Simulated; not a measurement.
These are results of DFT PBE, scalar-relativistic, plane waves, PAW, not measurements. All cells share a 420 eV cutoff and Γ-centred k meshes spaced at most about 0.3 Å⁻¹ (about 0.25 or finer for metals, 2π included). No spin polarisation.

Each guess is relaxed in cell and atoms at zero pressure, on a coarse mesh first where it starts far from rest and then on a converged one. The steps can't lower the symmetry of the start, but it can rise. Energies are static (0 K, no zero-point motion).

Two unrelaxed guesses for LaAl2N3:

A.

```cif
data_structure
_symmetry_space_group_name_H-M 'P-3m1'
_symmetry_Int_Tables_number 164
_cell_length_a 3.5010
_cell_length_b 3.5010
_cell_length_c 8.5878
_cell_angle_alpha 90.000
_cell_angle_beta 90.000
_cell_angle_gamma 120.000
_cell_volume 91.16
loop_
_atom_site_label
_atom_site_type_symbol
_atom_site_symmetry_multiplicity
_atom_site_Wyckoff_symbol
_atom_site_fract_x
_atom_site_fract_y
_atom_site_fract_z
_atom_site_occupancy
La1 La 1 a 0.00000 0.00000 0.00000 1
Al1 Al 2 d 0.33333 0.66667 0.66169 1
N1 N 1 b 0.00000 0.00000 0.50000 1
N2 N 2 d 0.33333 0.66667 0.17698 1
```

B.

```cif
data_structure
_symmetry_space_group_name_H-M 'P6/mmm'
_symmetry_Int_Tables_number 191
_cell_length_a 5.2613
_cell_length_b 5.2613
_cell_length_c 3.9992
_cell_angle_alpha 90.000
_cell_angle_beta 90.000
_cell_angle_gamma 120.000
_cell_volume 95.87
loop_
_atom_site_label
_atom_site_type_symbol
_atom_site_symmetry_multiplicity
_atom_site_Wyckoff_symbol
_atom_site_fract_x
_atom_site_fract_y
_atom_site_fract_z
_atom_site_occupancy
La1 La 1 a 0.00000 0.00000 0.00000 1
Al1 Al 2 c 0.66667 0.33333 0.00000 1
N1 N 3 g 0.50000 0.50000 0.50000 1
```

Question: Do they relax into the same structure? If not, which is lower?

Answer: No. A ends lower, by 0.47 eV/atom. A: P-3m1 at 15.2 Å³/atom → P-3m1 at 11.4 Å³/atom; B: P6/mmm at 16.0 Å³/atom → P6/mmm at 11.5 Å³/atom. Counting N atoms around Al and La (those within 1.25 times the shortest such distance or 1.15 times the sum of covalent radii), the end of A has La 6, Al 6 and the end of B has La 12, Al 6. End of A. Conventional cell: a = 3.164 Å, c = 7.904 Å. La is surrounded by 6 N at 2.50 Å, 6 La at 3.16 Å and 6 Al at 3.33 Å; around Al lie 6 N at 2.12–2.17 Å, 3 Al at 2.96 Å, 6 Al at 3.16 Å and 3 La at 3.33 Å; N on a site of symmetry -3m has 6 Al at 2.17 Å; 1 more site not described. End of B. Conventional cell: a = 5.366 Å, c = 2.768 Å. Around La lie 2 La at 2.77 Å, 12 N at 3.02 Å and 6 Al at 3.10 Å; Al has 6 N at 2.08 Å, 2 Al at 2.77 Å, 3 La at 3.10 Å and 3 Al at 3.10 Å; around N lie 4 Al at 2.08 Å, 6 N at 2.68–2.77 Å and 4 La at 3.02 Å.

Ends held by symmetry can be saddle points.
